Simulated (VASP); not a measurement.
CeO:

```
Ce O
1.0
     2.88810    0.00000    0.00000
     0.00000    2.88810    0.00000
     0.00000    0.00000    2.88810
Ce O
1 1
Cartesian
  0.0000 0.0000 0.0000
  1.4440 1.4440 1.4440
```

The cell comes from a database or a generator and needn't be the stable form of this composition.

Base run:

| Quantity | Value |
| --- | --- |
| Program | VASP 6.6.1 |
| Functional | LDA |
| Potentials or basis | VASP PAW LDA potentials, release 64 (Ce, O) |
| Cutoff | 520 eV |
| k mesh | 7 × 7 × 7 |
| Occupations | gaussian, width 0.05 eV |
| Spin | collinear spin, zero start |
| Starting moments | [0.0, 0.0] μB |
| Hubbard terms | Ce f U = 2 eV |

Its results: band gap on the k mesh none (metal or under the smearing width); pressure 30.4 GPa; net moment 0.00 μB per cell.

Question: The run is repeated on the same cell with these changes: hubbard terms from Ce f U = 2 eV to Ce f U = 3 eV; further incar settings from ALGO = Normal; EDIFF = 1e-07 to ALGO = Fast; EDIFF = 1e-06. What comes out?

Answer: Band gap on the k mesh none (metal or under the smearing width); pressure 32.9 GPa; net moment 0.00 μB per cell.

Caveats: the magnetic or orbital state may not be the lowest; the pressure on the cell as given is tens of GPa; spin-orbit coupling is left out, which moves the levels of the heavy elements.

Of two timed runs behind this (LDA+U single point; inputs of 2 atoms), the shorter needed 14 s of wall time and the longer 30 s, on one MPI rank of AMD EPYC 9R45 (Zen 5). Launch command: `mpirun -np 1 vasp_std > vasp.out`. The hosts were shared, so the times are rough.
